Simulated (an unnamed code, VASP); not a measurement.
Two plane-wave programs on Al

```
Al
1.0
     5.43346   -0.00195    0.09594
    -0.00195    5.51903   -0.07436
     0.09627   -0.07461    5.52945
Al
8
Direct
  0.00423 0.99885 0.24925
  0.99807 0.00359 0.75023
  0.01354 0.49213 0.24224
  0.99409 0.48593 0.74853
  0.50031 0.00963 0.24514
  0.49584 0.99217 0.73875
  0.49543 0.50551 0.25683
  0.49849 0.51220 0.76903
```

Change from the starting cell: cell x8, atoms moved at random (sigma 0.05 Å) and cell strained at random (1.5 %), then relaxed without symmetry.

Alike in both runs: task relaxation of cell and atoms; functional PBE; k mesh 4 × 4 × 4; occupations gaussian, width 0.2 eV; no spin polarisation.

|  | VASP | unnamed code |
| --- | --- | --- |
| version | VASP 6.6.1 | unnamed code |
| potentials or method | VASP PAW PBE potentials, release 64 (Al) | scalar-relativistic, plane waves, PAW |
| plane-wave cutoff (eV) | 600 | 420 |
| valence electrons in the cell | 24 | 24 |

```csv
,VASP,unnamed code,unnamed code less VASP
"gap on the k mesh at the Fermi level, each at its own relaxed structure (eV)",none,none,-
relaxed volume (Å³/atom),16.53,16.51,-0.022
relaxed cell length with the largest relative difference (Å),5.661,4.970,-0.6917
energy change over the relaxation (meV/atom),-362,-377,-15.3
```

A gap of «none» marks a metal or a gap that the smearing closes. One of these differences is far larger than is usual between the two programs; its cause wasn't traced.

Caveats: the volume moved by over 15 %.

Cost of the runs:

- unnamed code: 133 s of wall time on 1 thread of an Arm Neoverse V2, started by `dft run input.yaml --threads 1 --pin off --max-ram 2048MiB --backend cpu --events-out ev --progress --plain --runs-dir out`.

Each time is that of a single run on a shared host, so it is rough. The unnamed code's time covers its whole relaxation, of 14 steps. The unnamed code was a development build.
